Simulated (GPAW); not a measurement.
Runs of GPAW 26.7.0 on AlCu. The structure is cubic, space group F-43m (No. 216). Conventional cell: a = 4.514 Å, b = 4.514 Å, c = 4.514 Å, α = 90.00°, β = 90.00°, γ = 90.00°. Al (site symmetry -43m) is surrounded by 4 Cu at 1.95 Å. Around Cu (site symmetry -43m) lie 4 Al at 1.95 Å. The cell was built by a generator and needn't be a form met in nature.

| level | gap on the mesh (eV) | pressure (GPa) | relaxed volume (Å³/atom) |
| --- | --- | --- | --- |
| PBE+D3(op) | none | 0.0 | 20.49 |
| PBE+D3 | none | 0.0 | 20.56 |
| PBE+D3(BJ)+ATM | none | 0.0 | (a) |
| PBE+D3M(BJ) | none | 0.0 | (b) |
| PBE | none | 0.1 | 21.51 |

Alike in all rows: task relaxation of cell and atoms; potentials or basis GPAW PAW data sets (gpaw-data 1.2.1), pw; no spin polarisation; cell relaxed; k mesh 10 × 10 × 10; cutoff (eV) 600; smearing fermi-dirac 0.05 eV.

Task: Fill in the values left out.

Result: (a) 20.66; (b) 19.17.

Caveats: with these Cu and Au data sets, volumes or pressures lay over 1.5 % or 2 GPa off other programs in two to four cells of ten; the real-space grid changes only in steps as the cell moves; the volume moved by over 15 % at a fixed basis, so the end points are rough; pairwise dispersion overbinds metals, which lowers pressure and volume (some runs).

A gap of «none» marks a metal or a gap under the smearing width.

Timing: 5 timed runs behind this (inputs of 2 atoms) needed 2 to 2.2 min of wall time each (median 2.1 min), on one thread of Arm Neoverse V1. For example: PBE+D3 cell relaxation, 2.1 min; PBE cell relaxation, 2.2 min. This isn't a like-for-like benchmark. The hosts were shared with other jobs, which can slow a run.
